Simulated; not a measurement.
CuO under changes of volume

One of the cells (12.605 Å³/atom); the others are scaled copies at fixed shape and fractional positions:

```
CELL_PARAMETERS angstrom
0.00000 2.32725 2.32725
2.32725 0.00000 2.32725
2.32725 2.32725 0.00000
ATOMIC_POSITIONS crystal
Cu 0.00000 0.00000 0.00000
O 0.25000 0.25000 0.25000
```

Measurements of this composition are mostly on another form, of space group No. 15.

```yaml
Program: an electronic-structure code
Functional: PBEsol
Potentials_or_basis: built-in PAW
Cutoff: "420 eV (not typed: the program's choice for these potentials)"
k_mesh: 10 × 10 × 10
Occupations: fermi-dirac, width 0.05 eV
Spin: no spin polarisation
```

| volume (Å³/atom) | energy over the lowest point (meV/atom) | pressure (GPa) |
| --- | --- | --- |
| 11.848 | 0.00 | -9.7 |
| 12.100 | 17.24 | -11.9 |
| 12.353 | 37.66 | -13.9 |
| 12.605 | ? | ? |
| 12.857 | 86.77 | -17.1 |
| 13.109 | 114.74 | -18.3 |
| 13.361 | 144.66 | -19.5 |

What does the run at 12.605 Å³/atom give?

Energy over the lowest point 61.01 meV/atom; pressure -15.6 GPa.

Worked out: A Birch-Murnaghan fit of order 3 (a polynomial in V^(-2/3)) to the other rows has no minimum within the range. It gives 60.97 meV/atom at 12.605 Å³/atom, against the run's 61.01, and -dE/dV = -15.6 GPa, against -15.6.

Energies are extrapolated to zero smearing.

Caveats: an odd number of electrons without spin polarisation forces a metal; a magnetic or distorted state may lie lower; the run has no spin polarisation; the PAW data sets come from PBE, with cores solved anew for the run's functional, which leaves a small shift of forces and pressure.

Timing: 7 timed runs behind this (PBEsol single point; inputs of 2 atoms) took 1.1 to 1.5 s of wall time each (median 1.1 s), on 2 threads of Arm Neoverse V1. Launch command: `dft run input.yaml --threads 2 --pin off --max-ram 5632MiB --backend cpu --events-out ev --progress --plain --runs-dir out`. The hosts were shared with other jobs. The program was a development build.
